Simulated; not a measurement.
A decomposition energy, worked out: Al3In2As5

Method: DFT PBE, scalar-relativistic, plane waves, PAW. All cells share a 420 eV cutoff and Γ-centred k meshes spaced at most about 0.3 Å⁻¹ (about 0.25 or finer for metals, 2π included). No spin polarisation.

Formation energies are uncorrected and refer to the elements' standard structures at the same level.

Temperature and zero-point effects are left out. The k mesh leaves some 4 meV/atom of noise in the energy of each metallic cell. The reference form of As is held partly by dispersion forces, which this level lacks.

A trial structure of Al3In2As5 (reached from: Al and In ordered on zinc blende sites; relaxed: space group I-4m2 (No. 119), a = 4.171 Å, c = 29.584 Å) has a formation energy of -0.374 eV/atom. At its composition the lowest mixture among the elements and 3 reference phases computed alike (others may be missing) consists of these:

| phase | source | ΔE_f (eV/atom) |
| --- | --- | --- |
| AlAs (F-43m) | COD | -0.487 |
| InAs (F-43m) | COD | -0.244 |

**Question.** Write the balanced decomposition and find its energy per atom, per formula unit and per mole of formula units.

**Answer.** Balancing Al, In and As gives Al3In2As5 → 3 AlAs + 2 InAs. The left side holds 10 atoms, and the products take 6/10 (AlAs) and 4/10 (InAs) of them. The mixture therefore lies at 6/10 × (-0.487) + 4/10 × (-0.244) = -0.390 eV/atom. The reaction energy is -0.390 − (-0.374) = -0.016 eV/atom. Times 10 atoms that is -0.160 eV per Al3In2As5, and times 96.485 it is -15 kJ per mole of Al3In2As5. Decomposition is downhill, so the trial structure is unstable against this mixture. A margin this small is within the errors of the functional.
